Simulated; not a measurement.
All numbers below come from DFT PBE, scalar-relativistic, plane waves, PAW. Settings: cutoff 420 eV, Γ-centred meshes spaced at most about 0.3 Å⁻¹, and about 0.25 Å⁻¹ or finer for metals (2π included), Gaussian smearing. No spin polarisation.

Each guess is relaxed in cell and atoms at zero pressure, on a coarse mesh first where it starts far from rest and then on a converged one. The steps can't lower the symmetry of the start, but it can rise. Energies are static (0 K, no zero-point motion).

Two unrelaxed guesses for B7C:

Guess 1.

```cif
data_structure
_symmetry_space_group_name_H-M 'Fm-3m'
_symmetry_Int_Tables_number 225
_cell_length_a 6.3622
_cell_length_b 6.3622
_cell_length_c 6.3622
_cell_angle_alpha 90.000
_cell_angle_beta 90.000
_cell_angle_gamma 90.000
_cell_volume 257.52
loop_
_atom_site_label
_atom_site_type_symbol
_atom_site_symmetry_multiplicity
_atom_site_Wyckoff_symbol
_atom_site_fract_x
_atom_site_fract_y
_atom_site_fract_z
_atom_site_occupancy
B1 B 24 d 0.00000 0.75000 0.75000 1
B2 B 4 b 0.50000 0.00000 0.00000 1
C1 C 4 a 0.00000 0.00000 0.00000 1
```

Guess 2.

```cif
data_structure
_symmetry_space_group_name_H-M 'Im-3m'
_symmetry_Int_Tables_number 229
_cell_length_a 5.1538
_cell_length_b 5.1538
_cell_length_c 5.1538
_cell_angle_alpha 90.000
_cell_angle_beta 90.000
_cell_angle_gamma 90.000
_cell_volume 136.90
loop_
_atom_site_label
_atom_site_type_symbol
_atom_site_symmetry_multiplicity
_atom_site_Wyckoff_symbol
_atom_site_fract_x
_atom_site_fract_y
_atom_site_fract_z
_atom_site_occupancy
B1 B 6 b 0.50000 0.00000 0.00000 1
B2 B 8 c 0.25000 0.25000 0.75000 1
C1 C 2 a 0.00000 0.00000 0.00000 1
```

Question: Where do they end, and which end is lower?

Answer: Guess 1 ends lower, by 269 meV/atom. Guess 1: Fm-3m at 8.0 Å³/atom → Fm-3m at 5.9 Å³/atom; Guess 2: Im-3m at 8.6 Å³/atom → Im-3m at 6.3 Å³/atom. Counting B atoms around C (those within 1.25 times the shortest such distance or 1.15 times the sum of covalent radii; a plus sign parts nearer from farther groups; the shortest distance is added where it is long for a bond), the end of guess 1 has C 12 from 2.0 Å and the end of guess 2 has C 8+6 from 2.0 Å. End of guess 1. Conventional cell: a = 5.735 Å. B on a site of symmetry mmm has 10 B at 2.03 Å and 2 C at 2.03 Å; B on a site of symmetry m-3m has 12 B at 2.03 Å; C is surrounded by 12 B at 2.03 Å. End of guess 2. Conventional cell: a = 4.650 Å. Around B on a site of symmetry 4/mmm lie 8 B at 2.01 Å, 2 C at 2.33 Å and 4 B at 2.33 Å; B on a site of symmetry -3m is surrounded by 2 C at 2.01 Å, 6 B at 2.01 Å and 6 B at 2.33 Å; around C lie 8 B at 2.01 Å and 6 B at 2.33 Å.

Ends held by symmetry can be saddle points. Even the lowest of the cells shown lies +1.78 eV/atom against the elements. Some candidate types were left out of the draw beforehand, so a known form may be missing.
